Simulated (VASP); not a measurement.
The system is TaAlO4.

```
CELL_PARAMETERS angstrom
6.07500 -1.86500 0.00000
6.07500 1.86500 0.00000
-1.94857 0.00000 6.18009
ATOMIC_POSITIONS crystal
Ta 0.10000 0.10000 0.70800
Ta 0.90000 0.90000 0.29200
Al 0.19600 0.19600 0.28800
Al 0.80400 0.80400 0.71200
O 0.12900 0.12900 0.00500
O 0.94400 0.94400 0.62800
O 0.63300 0.63300 0.69500
O 0.87100 0.87100 0.99500
O 0.05600 0.05600 0.37200
O 0.36700 0.36700 0.30500
O 0.26100 0.26100 0.65100
O 0.73900 0.73900 0.34900
```

The cell was built by a generator and needn't be a form met in nature.

- Program: VASP 6.6.1
- Task: relaxation of cell and atoms
- Functional: PBE
- Potentials or basis: VASP PAW PBE potentials, release 64 (Ta_pv, Al, O)
- Cutoff: 520 eV
- k mesh: 4 × 4 × 3
- Occupations: gaussian, width 0.15 eV
- Spin: no spin polarisation

At the start: pressure 14.8 GPa; volume 11.67 Å³/atom.

Task: How do energy, volume and symmetry change on relaxing?

Result: Over 20 steps the energy falls by 116.8 meV/atom and the volume is 12.08 Å³/atom (+3.6 %); space group C2/m (No. 12, to 0.05 Å).

Step by step:
```csv
step,energy change (eV),largest force (eV/Å),pressure (GPa),volume (Å³)
1,0.0000,4.2552,14.79,140.04
2,1.6363,5.0422,-15.47,162.97
3,-0.8189,1.4354,-0.22,147.11
4,-0.8279,1.2331,0.42,146.55
5,-0.8291,1.2131,1.02,146.23
6,-1.0085,1.9633,-6.07,149.84
7,-1.0415,1.3367,-4.26,148.80
8,-1.1768,1.4973,1.22,145.56
9,-1.1902,1.0141,-0.29,146.29
10,-1.2889,0.5183,1.49,144.22
11,-1.2892,0.5030,1.27,144.34
12,-1.3423,0.4086,-0.20,145.07
13,-1.3529,0.4693,-1.19,145.56
14,-1.3838,0.4490,0.03,144.79
15,-1.3838,0.4190,0.04,144.81
16,-1.3937,0.3386,0.73,144.49
17,-1.3962,0.1682,0.48,144.59
18,-1.3983,0.2503,-0.36,145.03
19,-1.3991,0.1341,-0.07,144.88
20,-1.4016,0.0657,-0.13,145.02
```

Final structure:
```
Ta Al O
1.0
     6.13058   -1.90632   -0.01692
     6.13058    1.90632   -0.01692
    -1.98441    0.00000    6.20968
Ta Al O
2 2 8
Direct
  0.10601 0.10601 0.73352
  0.89399 0.89399 0.26648
  0.20021 0.20021 0.32095
  0.79979 0.79979 0.67905
  0.14016 0.14016 0.02595
  0.94273 0.94273 0.63483
  0.64257 0.64257 0.70519
  0.85984 0.85984 0.97405
  0.05727 0.05727 0.36517
  0.35743 0.35743 0.29481
  0.26244 0.26244 0.64181
  0.73756 0.73756 0.35819
```

Caveat: the k mesh is coarse (spacing up to 0.44 Å⁻¹), so the values aren't converged.

Run time: the PBE cell relaxation behind this (12 atoms in its input) took 6.4 min of wall time on 2 MPI ranks of Intel Xeon Platinum 8375C (Ice Lake). Launch command: `mpirun -np 2 vasp_std > vasp.out`. The host was shared with other jobs.
